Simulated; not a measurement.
Computed with DFT PBE, scalar-relativistic, plane waves, PAW. All cells share a 420 eV cutoff and Γ-centred k meshes spaced at most about 0.3 Å⁻¹ (about 0.25 or finer for metals, 2π included). No spin polarisation.

Each guess is relaxed in cell and atoms at zero pressure, on a coarse mesh first where it starts far from rest and then on a converged one. The steps can't lower the symmetry of the start, but it can rise. Energies are static (0 K, no zero-point motion).

Two unrelaxed guesses for Ta₃Ti:

A.

```
CELL_PARAMETERS angstrom
0.00000 3.12974 3.12974
3.12974 0.00000 3.12974
3.12974 3.12974 0.00000
ATOMIC_POSITIONS crystal
Ti 0.00000 0.00000 0.00000
Ta 0.25000 0.25000 0.25000
Ta 0.75000 0.75000 0.75000
Ta 0.50000 0.50000 0.50000
```

B.

```
CELL_PARAMETERS angstrom
4.00280 0.00000 0.00000
0.00000 4.00280 0.00000
0.00000 0.00000 4.00280
ATOMIC_POSITIONS crystal
Ti 0.00000 0.00000 0.00000
Ta 0.50000 0.00000 0.50000
Ta 0.00000 0.50000 0.50000
Ta 0.50000 0.50000 0.00000
```

Question: Do they relax into the same structure? If not, which is lower?

Answer: No. A ends lower, by 135 meV/atom. A: Fm-3m at 15.3 Å³/atom → Fm-3m (BiF3 (D0_3) type) at 18.0 Å³/atom; B: Pm-3m at 16.0 Å³/atom → Pm-3m (Cu3Au (L1_2) type) at 18.4 Å³/atom. Counting all near atoms (those within 1.25 times the shortest distance at each site; a plus sign parts nearer from farther groups), the end of A has Ta 8+6, Ti 8+6 and the end of B has Ta 12, Ti 12. End of A. Conventional cell: a = 6.600 Å. Ti is surrounded by 8 Ta at 2.86 Å and 6 Ta at 3.30 Å; Ta on a site of symmetry m-3m has 8 Ta at 2.86 Å and 6 Ti at 3.30 Å; Ta on a site of symmetry -43m is surrounded by 4 Ta at 2.86 Å, 4 Ti at 2.86 Å and 6 Ta at 3.30 Å. End of B. Conventional cell: a = 4.191 Å. Ti has 12 Ta at 2.96 Å; around Ta lie 4 Ti at 2.96 Å and 8 Ta at 2.96 Å.

Ends held by symmetry can be saddle points. Neither end is the lowest form computed: that has the A15 type, space group Pm-3n (No. 223) and lies 17 meV/atom below the better end. Even the lowest of the cells shown lies +0.05 eV/atom against the elements. These runs have no spin–orbit coupling, which can matter for Ta. Some types were kept out of the candidates beforehand, so the set may lack a known form.
